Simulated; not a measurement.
# LiCdBO3 at fixed geometry

One self-consistent run on LiCdBO3 (a known structure type filled with other elements, at an estimated volume), nothing relaxed, to see whether it is a metal or has a gap, how the charge is shared and how far the cell is from equilibrium.

All numbers below are computed with an electronic-structure code (DFT, r2SCAN, no spin polarisation, plane waves, PAW).

## 1. Geometry

Cell: a = 5.082 Å, b = 5.921 Å, c = 5.144 Å, α = 90.21°, β = 119.20°, γ = 67.75°. First neighbours, in Å of the first eight atoms: B1: 2 O at 1.12 to 1.21; B2: 3 O at 1.35 to 1.49; O3: 1 B at 1.69, 1 Li at 1.83, 1 Cd at 2.10; O4: 1 B at 1.49, 1 Li at 2.03; O5: 1 B at 1.21; O6: 1 B at 1.35, 2 Li at 1.94 to 1.95; Li7: 4 O at 1.64 to 2.03; Li8: 4 O at 1.83 to 2.12.

As a file:

```xyz
12
Lattice="1.9240 3.9404 2.5684 5.9214 0.0046 -0.0073 -0.0256 0.1274 -5.1426" Properties=species:S:1:pos:R:3 pbc="T T T"
B     4.4201    0.8360   -4.3539
B     3.2508    3.2746    1.7413
O     5.6276    1.5466   -3.4027
O     2.1884    2.5657    0.9739
O     4.5251    0.9999   -0.3828
O     3.1017    2.9817   -2.1208
Li    2.8295    1.6641   -0.7296
Li    4.9471    2.3906   -1.9298
Cd    1.8326    0.5214   -3.4068
Cd    6.0595    3.2964    0.8846
O     1.9690    0.4631   -1.4499
O     5.8985    3.9305   -1.2000
```

The run starts from a saved solution of this cell (checkpoint.read), perhaps found on another mesh.

## 2. The calculation

Input file input.yaml:

```yaml
crystal:
  lattice:
    - [1.92404299, 3.94039619, 2.5683663]
    - [5.92136738, 0.00456344, -0.00733516]
    - [-0.02557012, 0.12736457, -5.14255717]
  atoms:
    - { symbol: B, position: [0.181102, 0.691655, 0.936102] }
    - { symbol: B, position: [0.828292, 0.280174, 0.074664] }
    - { symbol: O, position: [0.364293, 0.835657, 0.842429] }
    - { symbol: O, position: [0.646637, 0.160032, 0.133338] }
    - { symbol: O, position: [0.246598, 0.684924, 0.196624] }
    - { symbol: O, position: [0.731242, 0.289568, 0.777192] }
    - { symbol: Li, position: [0.410708, 0.345895, 0.346506] }
    - { symbol: Li, position: [0.584418, 0.648453, 0.666209] }
    - { symbol: Cd, position: [0.108836, 0.277227, 0.716438] }
    - { symbol: Cd, position: [0.827926, 0.755348, 0.240405] }
    - { symbol: O, position: [0.106375, 0.299408, 0.334638] }
    - { symbol: O, position: [0.973462, 0.682935, 0.718557] }
kpoints:
  mp_grid: { grid: [5, 4, 4], shift: [0.0, 0.5, 0.0] }
magnetization:
  spin_polarized: false
scf:
  occupations: { method: gaussian, width: 0.0121 }
  lower_state_search: "off"
  max_iter: 200
hamiltonian:
  pseudopotentials: { kind: paw }
  xc: r2scan
basis:
  ecutwfc: 500
  fft_grid_basis: typed
output:
  forces: true
  stress: true
  eigenvalues: true
  populations: true
  elf: true
  write_potential: true
  volumetric_format: npy
  dos:
    e_range: [-12, 8]
    de: 0.05
    projected: { site_lists: { B: [B], Cd: [Cd], Li: [Li], O: [O] } }
checkpoint:
  read: saved_state
```

The run is started by

```bash
$ dft run input.yaml --threads 1 --pin off --max-ram 2560MiB --backend cpu --events-out ev --progress --plain --runs-dir out
```

Standard output:

```text
Warning: RAYON_NUM_THREADS=1 ignored (pool sized by the plan → 1); use --threads N
Engine: dft, x86_64-unknown-linux-gnu
Pseudopotentials: kind: paw
Pseudopotential: B, paw, valence charge 3, recommended cutoff 500 eV (meta_gga), B.paw
Pseudopotential: O, paw, valence charge 6, recommended cutoff 500 eV (meta_gga), O.paw
Pseudopotential: Li, paw, valence charge 3, recommended cutoff 500 eV (meta_gga), Li.paw
Pseudopotential: Cd, paw, valence charge 20, recommended cutoff 500 eV (meta_gga), Cd.paw
Functional definition: r2SCAN
  parameter k0 = 0.174
  parameter k1 = 0.065
  parameter a1 = 4.9479
  exchange = r2scan_x(k0 = k0, k1 = k1, a1 = a1)
  correlation = r2scan_c
Crystal: 12 atoms, lattice volume = 121.884 Å³
Basis set: ecut = 500 eV, 3109 PW (Γ), exchange–correlation on 160×180×160 points (64 copies of the dense FFT grid, shifted against one another)
Bands: 56, of which v1, the nominal top of the filled ones, is band 44 counted from 1 (43 counted from 0)
Symmetry: 1 space group operations
Space group: P1 (ITA 1), of the structure as read, at distance tolerance 5.0e-5 Å
k-points: 40 of 80 (time reversal used)
Non-local potential: B, projectors of the file, l = 0: 2, l = 1: 2, l = 2: 1
Non-local potential: O, projectors of the file, l = 0: 2, l = 1: 2, l = 2: 1
Non-local potential: Li, projectors of the file, l = 0: 3, l = 1: 2, l = 2: 1
Non-local potential: Cd, projectors of the file, l = 0: 3, l = 1: 2, l = 2: 2, l = 3: 1
PAW form: soft (Blöchl's): semilocal exchange-correlation on the pseudo side does not see the compensation charge
PAW frozen core: B, regenerated for the run's functional (the file was generated under x = pbe(κ = 0.804, μ = 0.2195149727645171), c = pbe(β = 0.06672455060314922))
PAW frozen core: O, regenerated for the run's functional (the file was generated under x = pbe(κ = 0.804, μ = 0.2195149727645171), c = pbe(β = 0.06672455060314922))
PAW frozen core: Cd, regenerated for the run's functional (the file was generated under x = pbe(κ = 0.804, μ = 0.2195149727645171), c = pbe(β = 0.06672455060314922))
PAW one-centre angular grid: B, 302 points (default); XC on 160 Gauss nodes
PAW one-centre angular grid: O, 302 points (default); XC on 160 Gauss nodes
PAW one-centre angular grid: Li, 302 points (default); XC on 327 of its mesh's 2665 points in the sphere
PAW one-centre angular grid: Cd, 590 points (default); XC on 160 Gauss nodes
Initial density: read from a saved state, or passed on in memory by an earlier SCF of this step, an earlier step, the calling program or the single point that the run made first
Initial wavefunctions: pseudopotential atomic-orbital guess
Functional: x = r2scan, c = r2scan; τ floored in thin density (d = 2e-4 eV/Å³)
iter 1 solved again at ethr=9.08e-7 eV; its pass at ethr=3.10e-3 eV (dr2=7.99e-4 eV) is discarded
SCF iter   1: F=-20675.759342 eV  HF=-20675.755734 eV  |F-HF|=3.61e-3  |Δ(HF+E_count)|=         —  Δρ=1.12e-3  dr2=6.66e-4  dr2_τ=6.95e-4  ethr=9.08e-7  ⟨swp⟩=4.3  Hψ=14685  notcnv=0
preconditioner: auto → Resta (q_TF=auto, 2.584 Å⁻¹)  ε∞=3.9  [insulator: Δε(μ)=3.136 eV  Ē_g=16.339 eV  σ=0.012 eV  W_gap=1.00  n_scr=34 (ndim 8)  ℏωp=27.7 eV  f_vac=0.077  D(μ)=0.00/eV (n_scr^D=0)  ε∞_Penn≈3.9]
SCF iter   2: F=-20675.759639 eV  HF=-20675.759284 eV  |F-HF|=3.55e-4  |Δ(HF+E_count)|=   3.55e-3  Δρ=5.67e-4  dr2=1.52e-4  dr2_τ=1.40e-4  ethr=7.57e-7  ⟨swp⟩=2.0  Hψ=4120  notcnv=0
SCF iter   3: F=-20675.759669 eV  HF=-20675.759655 eV  |F-HF|=1.37e-5  |Δ(HF+E_count)|=   3.71e-4  Δρ=1.69e-4  dr2=3.00e-5  dr2_τ=8.67e-6  ethr=1.73e-7  ⟨swp⟩=2.0  Hψ=3994  notcnv=0
SCF iter   4: F=-20675.759760 eV  HF=-20675.759760 eV  |F-HF|=1.26e-7  |Δ(HF+E_count)|=   1.05e-4  Δρ=6.03e-5  dr2=3.56e-6  dr2_τ=8.75e-7  ethr=3.41e-8  ⟨swp⟩=2.0  Hψ=3430  notcnv=0
SCF iter   5: F=-20675.759761 eV  HF=-20675.759761 eV  |F-HF|=7.44e-7  |Δ(HF+E_count)|=   5.61e-7  Δρ=2.80e-5  dr2=3.84e-7  dr2_τ=2.87e-7  ethr=4.04e-9  ⟨swp⟩=2.0  Hψ=3400  notcnv=0
SCF iter   6: F=-20675.759761 eV  HF=-20675.759761 eV  |F-HF|=3.29e-8  |Δ(HF+E_count)|=   8.38e-7  Δρ=9.24e-6  dr2=8.52e-8  dr2_τ=1.41e-8  ethr=1.14e-10  ⟨swp⟩=11.4  Hψ=14332  notcnv=0
SCF 1 converged in 6 iterations: F = -20675.759761 eV  dr2 = 8.52e-8
SCF converged after 6 iterations
Free energy (F): -20675.759761 eV
Harris-Foulkes:  -20675.759761 eV  (|F-HF|=3.29e-8)
Internal energy: -20675.759761 eV  (E = F + TS)
E sigma→0 (E₀):  -20675.759761 eV
Fermi energy:    8.804979 eV
--- Per-component energies (eV) ---
  E_band       = -1202.265137
  E_kinetic    = 2241.301661
  E_local      = -9776.175221  (includes V_loc(G=0)·N_el)
  E_nonlocal   = 322.846565
  E_hartree    = 4284.796748
  E_xc         = -865.923490
  E_vxc        = -1246.608582  (∫ρ·V_xc dr)
  E_paw        = -9386.392729  (= ΣΔE_a)
  E_vpaw       = -1395.485894  (= ΣTr[D̂ρ^β])
  E_aug_tail   = 0.006113  (compensation charges beyond the density's cutoff)
  E_vtau       = 82.259144  (kinetic-family band-sum trace: ∫τ·v_τ [+ j·A + Jᵃ·Aᵃ] dr)
  E_ewald      = -7494.861337
  E_core_change = -1.358071  (= ΣΔE_core)
  E_smearing   = -0.000000  (= −TS)
  E_closure    = 0.000000  (closes the sum)
  Σ components = -20675.759761   (vs F -20675.759761, Δ=0.00e0)
--- Forces (eV/Å), atoms counted from 1 ---
  atom   1  B     11.13598876    11.38131392    -0.16686355
  atom   2  B     -4.15248598    -0.02018343    -2.14946073
  atom   3  O     -1.81316937    -0.07770130    -0.75523871
  atom   4  O      3.27511738     0.38768210    -0.69472702
  atom   5  O      0.36271557     3.93843713    -8.32112783
  atom   6  O      1.89255924    -0.00076413    -0.23902266
  atom   7  Li     0.06112016     2.10272465     0.62933817
  atom   8  Li     0.51305495    -1.00460539     0.45118313
  atom   9  Cd    -2.28541948     2.59754627    -1.52603064
  atom  10  Cd     0.91593869    -0.71875646    -0.54422226
  atom  11  O     -1.27764604    -3.93279682     3.89851476
  atom  12  O     -8.62785352   -14.65303399     9.41749026
  max |Σ_I F_I| component: 1.67e-4 eV/Å
--- Stress (GPa, compression-positive) ---
       11.561359       7.932321      -3.966292
        7.932302      22.522778      -9.002361
       -3.966159      -9.002366      38.191746
  P = ⅓ Tr σ = 24.0920 GPa (240.920 kbar)
--- Band table (eV; the first three rows and the last of 40) ---
  k-point 0: bands = ["-95.7433", "-95.7151", "-55.9866", "-55.9609", "-55.9333", "-55.9314", "-55.9162", "-55.8656", "-37.3187", "-36.7979", "-14.6252", "-13.1935", "-13.0414", "-12.2030", "-10.6786", "-9.8020", "-0.8414", "-0.6091", "-0.1142", "-0.0463", "0.0389", "0.1876", "0.2483", "0.4305", "0.5421", "0.7492", "0.8862", "1.3659", "1.6299", "1.7182", "2.0248", "2.2324", "2.6080", "3.3919", "4.3722", "4.6860", "4.9404", "5.1465", "5.3912", "5.7270", "6.3458", "6.6672", "6.9442", "7.1012", "10.3744", "13.4540", "14.1484", "15.1331", "16.1608", "16.7935", "17.1937", "17.5037", "18.0949", "18.6392", "19.1557", "19.6780"]
  k-point 1: bands = ["-95.7433", "-95.7151", "-55.9866", "-55.9609", "-55.9333", "-55.9314", "-55.9162", "-55.8656", "-37.3186", "-36.7979", "-14.6046", "-13.1779", "-13.0111", "-12.2716", "-10.6790", "-9.8023", "-0.8970", "-0.7240", "-0.2412", "-0.1538", "-0.0314", "0.0929", "0.2808", "0.3788", "0.5227", "0.7058", "0.9798", "1.4207", "1.6976", "2.0109", "2.1964", "2.3899", "2.8747", "3.3996", "4.3458", "4.5785", "4.7221", "4.9935", "5.3296", "5.7090", "6.4216", "6.5790", "6.9701", "7.1147", "10.9217", "13.5078", "14.3163", "15.1806", "15.9311", "16.4327", "16.9839", "17.3085", "17.7330", "18.3649", "19.7734", "20.0954"]
  k-point 2: bands = ["-95.7433", "-95.7151", "-55.9866", "-55.9609", "-55.9333", "-55.9312", "-55.9163", "-55.8657", "-37.3186", "-36.7979", "-14.5825", "-13.1605", "-12.9709", "-12.3550", "-10.6785", "-9.8039", "-0.9207", "-0.8644", "-0.3770", "-0.2475", "-0.0960", "0.0643", "0.2674", "0.3567", "0.4850", "0.7100", "1.2603", "1.4678", "1.7122", "2.0566", "2.3991", "2.6547", "3.1152", "3.4895", "3.9597", "4.3595", "4.5882", "5.0223", "5.3148", "5.7633", "6.2925", "6.5907", "6.9362", "7.1700", "12.0084", "13.3178", "14.0714", "15.4261", "15.5738", "16.0613", "16.6474", "17.2055", "17.8482", "18.4109", "19.4361", "20.2859"]
  k-point 39: bands = ["-95.7433", "-95.7151", "-55.9866", "-55.9609", "-55.9334", "-55.9313", "-55.9163", "-55.8657", "-37.3186", "-36.7978", "-14.5996", "-13.1244", "-13.0460", "-12.2489", "-10.7138", "-9.8238", "-0.9485", "-0.8478", "-0.3864", "-0.2873", "-0.1729", "0.0604", "0.2658", "0.5094", "0.6230", "0.7543", "1.0293", "1.4361", "1.7368", "2.1086", "2.4028", "2.5660", "3.1234", "3.2340", "4.1217", "4.5402", "4.6917", "5.2647", "5.3895", "5.6608", "6.2923", "6.5743", "6.8056", "7.0097", "12.2257", "13.3684", "14.0505", "14.5711", "15.2055", "16.7282", "16.9229", "17.6692", "17.8881", "18.7349", "19.2554", "19.4309"]
--- Löwdin populations: 12 sites ---
  site symbol       q [e]
     0      B      2.5111
     1      B      2.5085
     2      O      6.9775
     3      O      6.8691
     4      O      6.7561
     5      O      6.7807
     6     Li      2.2615
     7     Li      2.2626
     8     Cd     18.4377
     9     Cd     18.4496
    10      O      6.8448
    11      O      6.7043
  spilling = 0.007231 (of n_electrons = 88.000000)
```

Wall time 46 s (1 thread of an x86-64 CPU, shared host); peak memory 0.88 GiB.

## 3. Forces on the atoms, stress on the cell

Sizes of the largest forces and where they point against the nearest neighbour:

```csv
atom,force (eV/Å),nearest,distance (Å),direction
O12,19.438,B1,1.12,away from it
B1,15.924,O12,1.12,away from it
O5,9.213,B1,1.21,away from it
O11,5.683,B2,1.44,towards it
B2,4.676,O6,1.35,across
Cd9,3.781,O11,1.96,across
O4,3.370,B2,1.49,towards it
Li7,2.196,O11,1.64,away from it
```

Principal stresses (compression positive): 7.38, 21.07, 43.82 GPa; their mean, the pressure, is 24.09 GPa.

## 4. Density of states

Counts of states in windows (eV from the Fermi level; tetrahedra), total and projected:

```csv
from,to,total,B p,Cd s,Cd d,O p
-6.0,-5.5,2.17,0.28,0.04,0.40,1.31
-5.5,-5.0,1.83,0.26,0.03,0.28,1.18
-5.0,-4.5,1.76,0.06,0.12,0.14,1.36
-4.5,-4.0,3.03,0.06,0.09,0.21,2.55
-4.0,-3.5,3.27,0.03,0.04,0.24,2.83
-3.5,-3.0,3.86,0.04,0.04,0.30,3.33
-3.0,-2.5,0.68,0.01,0.01,0.04,0.59
-2.5,-2.0,3.85,0.03,0.02,0.22,3.44
-2.0,-1.5,3.56,0.02,0.03,0.22,3.17
-1.5,-1.0,0.00,0.00,0.00,0.00,0.00
-1.0,-0.5,0.00,0.00,0.00,0.00,0.00
-0.5,0.0,0.00,0.00,0.00,0.00,0.00
0.0,0.5,0.00,0.00,0.00,0.00,0.00
0.5,1.0,0.00,0.00,0.00,0.00,0.00
1.0,1.5,0.00,0.00,0.00,0.00,0.00
1.5,2.0,0.05,0.00,0.01,0.00,0.01
2.0,2.5,0.18,0.01,0.05,0.00,0.03
2.5,3.0,0.37,0.02,0.11,0.00,0.08
3.0,3.5,0.83,0.08,0.24,0.00,0.20
3.5,4.0,0.57,0.08,0.16,0.00,0.15
```

On the mesh the valence top lies at -1.57 eV and the conduction bottom at 1.57 eV on this scale.

## 5. How the electrons are shared

Gathered by element (positive charge: electrons given up): Löwdin charges also hold the electrons that the projection spills.

```csv
element,atoms,Löwdin charge (e)
B,2,+0.49
O,6,-0.98 to -0.70
Li,2,+0.74
Cd,2,+1.55 to +1.56
```

Löwdin charges rest on a small set of atomic orbitals that misses 0.7 % of the electrons, so they need not add up to the cell's charge and can differ from Bader's even in sign.

## 6. Maps of the fields

Maps in the plane spanned by a and c at height 0.685 along b (axes of the input's cell), one cell: a runs left to right (15 points from zero), c bottom to top (16 points), 119° apart. Near the nuclei they are pseudo-fields.

Valence density. Values in e/Å³, 16 rows by 15 columns:
```
 0.37  0.79  0.68  0.26  0.54  0.52  0.56  0.66  0.55  0.33  0.18  0.11  0.08  0.08  0.15
 1.26  2.11  1.45  0.71  0.54  0.53  0.70  0.73  0.49  0.24  0.12  0.07  0.07  0.16  0.47
 4.61  4.64  1.99  0.65  0.36  0.44  0.58  0.52  0.31  0.17  0.11  0.08  0.15  0.53  1.96
 7.87  4.81  1.20  0.32  0.22  0.29  0.33  0.27  0.40  1.42  0.62  0.13  0.38  1.70  5.91
 6.53  2.29  0.49  0.15  0.12  0.15  0.16  0.32  3.81  5.43  0.97  0.21  0.75  3.47  7.06
 2.41  0.68  0.18  0.08  0.07  0.08  0.09  1.27  5.72  3.31  0.22  0.25  0.89  2.91  4.29
 0.60  0.24  0.10  0.06  0.05  0.05  0.08  0.74  1.36  0.23  0.09  0.22  0.59  1.15  1.14
 0.35  0.21  0.11  0.06  0.05  0.07  0.09  0.11  0.08  0.05  0.07  0.15  0.30  0.43  0.44
 0.93  0.42  0.16  0.10  0.14  0.20  0.21  0.15  0.08  0.05  0.06  0.12  0.27  0.60  1.05
 2.63  0.68  0.23  0.27  0.53  0.74  0.56  0.26  0.10  0.05  0.08  0.24  0.97  3.29  4.75
 3.48  0.63  0.40  1.00  2.41  2.62  1.13  0.33  0.10  0.07  0.17  0.82  4.42 10.70  9.90
 1.98  0.50  1.04  3.90  6.55  4.77  1.24  0.28  0.09  0.11  0.38  2.35  9.43 14.60  8.68
 0.66  0.63  2.49  6.78  7.47  3.58  0.75  0.18  0.10  0.16  0.62  3.24  8.46  8.39  3.18
 0.34  0.81  3.06  5.99  4.66  1.47  0.37  0.14  0.14  0.22  0.60  1.93  3.18  2.06  0.65
 0.26  0.75  2.03  2.99  1.86  0.68  0.27  0.21  0.24  0.28  0.39  0.63  0.66  0.38  0.20
 0.23  0.60  1.19  1.10  0.73  0.49  0.37  0.40  0.41  0.33  0.26  0.23  0.17  0.12  0.12
```

ELF. Ten even steps from '0' (0.00) to '9' (0.99):
```
220016666521000
784136777410025
788325774000378
377115620320786
585014208931884
872001059904887
520000037105788
000000000002321
221024421000012
420378872001244
412888871013466
317757850024565
148427710024554
177677300113442
268884122112220
135313455311100
```

Atoms within 0.2 Å of the plane, in fractions of a and c: B at (0.18, 0.94), O at (0.25, 0.20), Li at (0.58, 0.67), O at (0.97, 0.72).

At the density minimum on some short contacts:

```csv
contact,length (Å),minimum at (fraction),density (e/Å³),ELF
B1–O12,1.121,none clear,–,–
Li7–O11,1.644,deep in a PAW sphere,–,–
Cd9–O11,1.963,0.53,0.810,0.16
```

```
fraction  B1–O12  Li7–O11  Cd9–O11
     0.2   0.964     3.94       14
     0.3    1.72     1.21     6.24
     0.4    2.64    0.476     2.05
     0.5    3.78    0.775     0.85
     0.6    5.15      1.6     1.03
     0.7    6.53     3.43     2.21
     0.8    7.55     5.89     4.71
```

(Smooth valence density in e/Å³ at fractions of each contact.)

## 7. Results

| quantity | value |
| --- | --- |
| largest force | 19.438 eV/Å on O12 |
| pressure | 24.1 GPa |
| formation energy (elements from separate runs) | -1.68 eV/atom |
| gap (mesh) | 3.14 eV, indirect |
| least direct gap | 3.27 eV |

It is gapped: 3.14 eV, with the least direct gap at 3.27 eV; within 0.7 eV of the edges the states project mainly on O p (89 %) below and Cd s (29 %), Li s (22 %) and O s (22 %) above. A semilocal functional usually gives too small a gap. Forces reach 19.4 eV/Å, so the geometry is far from rest and the levels are not those of the relaxed cell. At 24.1 GPa the cell is compressed and would expand, and unequal principal stresses would change its shape. The atoms are not at rest: the largest force, 19.44 eV/Å, acts on O12. The geometry is far from any minimum; its shortest contact is 1.12 Å. Against the elements' reference phases (alpha-rhombohedral (B12), O2 molecule, Li bcc, Cd hcp; separate runs with the same functional) the formation energy is -1.68 eV per atom, so it is bound against them, though other compounds may compete.

Limits of this run: atoms or cell far from equilibrium.
